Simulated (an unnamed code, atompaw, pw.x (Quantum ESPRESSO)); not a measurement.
# antimony (Sb): does the PAW (atompaw) potential hold in the solid?

atompaw 4.2.0.5 input, output lines left out:

```
Sb 51
GGA-PBESOL scalarrelativistic loggrid 1500 logderivrange -3 5 201
5 5 4 0 0 0
5 1 3
0 0 0
c
c
c
c
v
c
c
c
v
c
c
1
2.80 2.35 2.00 2.15
y
2.65
n
y
3.65
n
custom polynom2 7 10 vanderbiltortho besselshape
bessel
2.80
2.80
2.80
2.80
```

Atomic tests: cutoffs needed: 15 Ry and 30 Ry (the cutoffs (Ry, on a coarse ladder) from which the occupation-weighted sum of valence levels, in a spherical-Bessel basis at the reference potential, stays within 10 and 1 mRy of its value at 400 Ry); ghost test: no extra level below or beside the all-electron valence levels (s, p, d, f tested) (spherical-Bessel basis up to 400 Ry, 20 bohr box); lowest eigenvalue of the overlap operator: 0.67 (s channel).

Crystal test: bcc Sb in pw.x 7.5, no spin, 12³ k-points, Fermi–Dirac smearing 0.01 Ry, cutoffs 40/400 Ry. The reference is all-electron LAPW (unnamed code) with the same functional, mesh and smearing; V0 and B0 come from Birch–Murnaghan fits to the pressures at five volumes. Errors are pseudo minus all-electron; Δ is the rms difference of the E(V) curves that follow from these fits, minima aligned, over ±6 % about the mean V0. Mesh and smearing are coarse, so the numbers serve the comparison and aren't converged zero-temperature values; the lattice is a test structure that the element need not adopt.

All-electron: a0 = 3.732 Å (V0 = 25.99 Å³/atom), B0 = 69.6 GPa.

Problem. How far does the potential miss the all-electron equation of state?

Solution. mean pressure error (GPa): -16.30. The pressure does not cross zero within the volumes sampled, so no fit is given. This is a poor potential for the solid.

```tsv
V (Å³/atom)	P all-electron (GPa)	P pseudo (GPa)
24.649	4.16	-15.30
25.297	1.99	-15.70
25.946	0.11	-16.01
26.595	-1.53	-16.26
27.243	-2.95	-16.44
```

Problem. At the middle volume, how do free energy and pressure move when the wave cutoff is lowered (ecutrho held at 400 Ry)?

Solution.

```json
{"cutoff (Ry)": "18", "shift of F (meV/atom)": "+35.8", "shift of P (GPa)": "-0.50"}
{"cutoff (Ry)": "24", "shift of F (meV/atom)": "+17.0", "shift of P (GPa)": "-0.18"}
{"cutoff (Ry)": "32", "shift of F (meV/atom)": "+3.6", "shift of P (GPa)": "-0.05"}
```

Input at the middle volume:

```
&control
  calculation='scf', prefix='x', pseudo_dir='./', outdir='./tmp', tstress=.true., disk_io='none'
/
&system
  ibrav=0, nat=1, ntyp=1, ecutwfc=40, ecutrho=400, nbnd=9,
  occupations='smearing', smearing='fd', degauss=0.01
/
&electrons
  conv_thr=1e-09, mixing_beta=0.4, electron_maxstep=70
/
ATOMIC_SPECIES
Sb 1.0 Sb.UPF
CELL_PARAMETERS angstrom
  -1.86496266 1.86496266 1.86496266
  1.86496266 -1.86496266 1.86496266
  1.86496266 1.86496266 -1.86496266
ATOMIC_POSITIONS crystal
Sb 0.0000 0.0000 0.0000
K_POINTS automatic
12 12 12 0 0 0
```

```bash
pw.x < Sb.scf.in > Sb.scf.out
```

Lines of the output:

```
Message from routine setup:
     using ibrav=0 with symmetry is DISCOURAGED, use correct ibrav instead
     lattice parameter (alat)  =       6.1042  a.u.
     unit-cell volume          =     175.0923 (a.u.)^3
     number of electrons       =         5.00
     number of Kohn-Sham states=            9
     kinetic-energy cutoff     =      40.0000  Ry
     charge density cutoff     =     400.0000  Ry
     scf convergence threshold =      1.0E-09
     Exchange-correlation= SLA PW PSX PSC
     number of k points=    72  Fermi-Dirac smearing, width (Ry)=  0.0100
     iteration #  1     ecut=    40.00 Ry     beta= 0.40
     total energy              =    -342.03912626 Ry
     estimated scf accuracy    <       0.00615022 Ry
     iteration #  2     ecut=    40.00 Ry     beta= 0.40
     total energy              =    -342.03904750 Ry
     estimated scf accuracy    <       0.00174155 Ry
     iteration #  3     ecut=    40.00 Ry     beta= 0.40
     total energy              =    -342.03914369 Ry
     estimated scf accuracy    <       0.00000555 Ry
     iteration #  4     ecut=    40.00 Ry     beta= 0.40
     c_bands:  1 eigenvalues not converged
     c_bands:  1 eigenvalues not converged
     total energy              =    -342.03918561 Ry
     estimated scf accuracy    <       0.00000259 Ry
     iteration #  5     ecut=    40.00 Ry     beta= 0.40
     total energy              =    -342.03918503 Ry
     estimated scf accuracy    <       0.00000309 Ry
     iteration #  6     ecut=    40.00 Ry     beta= 0.40
     total energy              =    -342.03918514 Ry
     estimated scf accuracy    <       0.00000029 Ry
     iteration #  7     ecut=    40.00 Ry     beta= 0.40
     total energy              =    -342.03918516 Ry
     estimated scf accuracy    <       0.00000007 Ry
     iteration #  8     ecut=    40.00 Ry     beta= 0.40
     total energy              =    -342.03918516 Ry
     estimated scf accuracy    <       0.00000007 Ry
     iteration #  9     ecut=    40.00 Ry     beta= 0.40
     total energy              =    -342.03918516 Ry
     estimated scf accuracy    <       0.00000014 Ry
     iteration # 10     ecut=    40.00 Ry     beta= 0.40
     the Fermi energy is     7.4662 ev
!    total energy              =    -342.03918517 Ry
     estimated scf accuracy    <          6.4E-10 Ry
     smearing contrib. (-TS)   =      -0.00292168 Ry
     convergence has been achieved in  10 iterations
          total   stress  (Ry/bohr**3)                   (kbar)     P=     -160.10
     Message from routine punch:
     Nothing written, as per user request (disk_io='none')
```

The run at the middle volume (72 k-points, 10 iterations) took about 8.4 s on one core of a shared host (Intel(R) Xeon(R) Platinum 8488C, 96 threads, 744 GiB, load 87).
